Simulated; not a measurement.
**Sc started on a Sr site next to a Hf vacancy in cubic perovskite SrHfO3, 39 atoms, charge +1**

All numbers come from an electronic-structure code (PAW, plane waves, no spin–orbit coupling) at the single k point (¼, ¼, ¼) without its symmetry partners. The atoms were relaxed with PBEsol in a fixed cell; other functionals are single points on those atoms unless said otherwise. The valence top and gap of the host come from its small cell on a dense mesh, with the band extrema sought between the mesh points, lined up by the mean potential, PBEsol gap 3.72 eV, r²SCAN gap 4.39 eV. The charge correction uses an assumed dielectric constant of 26.

Cell: a = 8.211 Å, b = 8.211 Å, c = 8.211 Å, α = 90.00°, β = 90.00°, γ = 90.00°.

Nearest atoms after relaxation, from the placed atom (for vacancies from the middle of the vacant sites): O at 1.95 Å, O at 1.96 Å, O at 2.16 Å, O at 2.17 Å, O at 2.33 Å, Hf at 3.11 Å, Hf at 3.19 Å, O at 3.21 Å.

Chemical potentials μ are those of reference phases of the elements at zero temperature by the same functional (the usual solids, diamond for C, grey Sn, and the molecules H2, N2, O2, F2, Cl2, Br2 and S8).

```tsv
functional	E(defect) − E(host) − Σ nμ + q·E_VBM (eV)	monopole (eV)	alignment (eV)	formation energy at E_F = VBM (eV)	moment (μB)	wall time, shared host
PBEsol	14.14	0.10	-0.93	13.31	2.0 (absolute 3.8)	33 s on NVIDIA GB200 (relaxation)
r²SCAN	15.24	0.10	-0.93	14.41	2.0 (absolute 4.2)	5.3 s on NVIDIA GB200
```

(1) How does the monopole term follow by hand for this cubic cell?

r²SCAN one-electron levels near the gap (the ten most localised at most), from the host's valence top, not corrected for the charge's images:

| level (eV) | spin | filling | atoms sharing it | element of the atom with most weight |
| --- | --- | --- | --- | --- |
| -0.25 | down | 0.00 | 5.8 | O |
| -0.12 | down | 0.00 | 6.2 | O |
| 4.55 | up | 0.00 | 3.5 | Sc |
| 4.57 | down | 0.00 | 3.7 | Sc |

The charge may sit partly in a band of the host, at the cell's one k point and not at the band edge; then the formation energy is too high and the charge correction doesn't apply as it stands.

PBEsol tends to spread a hole over several anions where a hybrid would trap it on one, and single points on PBEsol atoms lack that distortion.

All elements are taken at their own reference at once; growth conditions shift these energies, within the limits that competing phases set.

The ideal cubic host may itself distort, and that gain is in these energies.

One k point and a cell of this size can leave errors of several tenths of an eV in such numbers.

## Answers

(1) q²·α·e²/(4πε₀)/(2εL) with the Madelung constant α = 2.837 and e²/4πε₀ = 14.40 eV·Å: 1 × 2.837 × 14.40 / (2 × 26 × 8.211) = 0.10 eV.
